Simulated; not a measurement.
## LuPO₄ (scheelite structure)

Level of theory: DFT, r²SCAN, scalar-relativistic, no spin polarisation; plane waves to 500 eV with PAW datasets, 6×6×6 k-mesh, Gaussian smearing of 0.05 eV. The datasets are the program's generated set soft_2.

```
P Lu O
1.0
    -2.38151    2.38151    5.50219
     2.38151   -2.38151    5.50219
     2.38151    2.38151   -5.50219
P Lu O
2 2 8
Direct
  0.25000 0.75000 0.50000
  0.50000 0.50000 0.00000
  0.75000 0.25000 0.50000
  0.00000 0.00000 0.00000
  0.08091 0.95389 0.38597
  0.56791 0.69494 0.61403
  0.70389 0.81791 0.37298
  0.44494 0.33091 0.62702
  0.66909 0.29611 0.11403
  0.18209 0.55506 0.88597
  0.04611 0.43209 0.12702
  0.30506 0.91909 0.87298
```

The compound is reported in the structure type of the start.

The run above is the reference. The same cell was run again with other input settings; several of them aren't fit for production, so the rows show the settings' effect and aren't properties of the material.

```tsv
keys changed	outcome	ΔE (meV/atom)	P (GPa)	gap on the mesh (eV)	cell moment (μB)	largest force component (eV/Å)	SCF iterations	rough core-seconds	new warnings
none (reference)	converged	0.0	0.0	6.59	–	0.002	–	–	–
total_charge: -1; kpoints.mp_grid.shift: [0.5, 0.5, 0.5]	converged	–	0.6	metal	–	0.150	10	40	–
hamiltonian.xc: "r2scan" → "revpbe"	converged	–	10.6	6.05	–	0.383	7	21	–
basis.ecutwfc: 500 → "40.4 Ry"	converged	-1.2	-0.1	6.59	–	0.002	8	50	–
basis.ecutwfc: 500 → "14.7 Ry"; scf.eigensolver.kind: "davidson"; basis.precision: "f64"; kpoints.mp_grid.grid: [6, 6, 6] → [5, 5, 5]	converged	5839.1	0.5	6.26	–	0.371	8	13	cutoff below recommended
kpoints.mp_grid.shift: [0.5, 0.5, 0.5]	converged	0.0	0.0	6.60	–	0.002	8	40	–
scf.lower_state_search: "off"	converged	0.0	0.0	6.59	–	0.002	8	40	–
scf.eigensolver.kind: "davidson"; scf.occupations.width: 0.05 → null; scf.occupations.method: "gaussian" → "tetrahedron_uncorrected"; scf.lower_state_search: "off"	converged	0.0	0.0	6.59	–	0.002	9	60	band table not solved further
```

ΔE is the energy with the smearing extrapolated to zero. It is left out where the change alters the Hamiltonian or the spin treatment. The varied runs start from atomic densities (corrected by the program's trained start where that serves), with the default search for lower states unless a row changes it.

Problem. What happens with these changes: kpoints.mp_grid.grid: [6, 6, 6] → [3, 3, 3]; scf.initial_density.chi_scale: 0.1; hamiltonian.xc: "r2scan" → "pbesol"?

Solution. outcome converged, P (GPa) 0.3, gap on the mesh (eV) 6.00, largest force component (eV/Å) 0.353, SCF iterations 10, rough core-seconds 6.

1 further run (cut off, refused for memory, with changed atoms or starts, or in doubt) is left out.

Of the reference: Semilocal functionals underestimate band gaps, commonly by a third or more. Spin–orbit coupling, which matters for such heavy elements, is left out.

Hardware for the timed runs behind this: 4 threads of Arm Neoverse V2. The hosts were shared, and the program was a development build.
